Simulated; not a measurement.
## FeO2: the effect of functional

FeO2, a sheet with vacuum:

```xyz
3
Lattice="3.5844 0.0000 0.0000 0.0000 3.5844 0.0000 0.0000 0.0000 23.8000" Properties=species:S:1:pos:R:3 pbc="T T T"
Fe    0.0000    0.0000    7.0001
O     1.7922    0.0000    7.0001
O     0.0000    1.7922    7.0001
```

The cell was built by a generator and needn't be a form met in nature.

Alike in all runs:

```yaml
Program: an electronic-structure code
Task: work function
Potentials_or_basis: all-electron LAPW, scalar-relativistic
Basis_error_allowed: 0.002 eV/atom
k_mesh: 8 × 8 × 1
Occupations: fermi-dirac, width 0.05 eV
Spin: collinear spin, ferromagnetic start
Starting_moments: "[3.0, 0.0, 0.0] μB"
```

```tsv
functional	cutoff	moment (μB)	work function (eV)
PBE	478 eV (chosen from the basis error)	4.15	5.33
LDA	477 eV (chosen from the basis error)	?	?
PBEsol	478 eV (chosen from the basis error)	4.15	5.43
```

Task: What does the run with functional LDA give?

Result: Moment 1.16 μB; work function 6.27 eV.

Caveats: only a ferromagnetic start was run, and an antiferromagnetic order may lie lower in energy.

Time and hardware: 3 timed runs behind this took 27 s to 1.8 min of wall time each, on 4 threads of Intel Xeon 6975P-C (Granite Rapids). Launch command: `dft run input.yaml --threads 4 --pin off --max-ram 16384MiB --backend cpu --events-out ev --progress --plain --runs-dir out`. The hosts were shared with other jobs. The program was a development build.
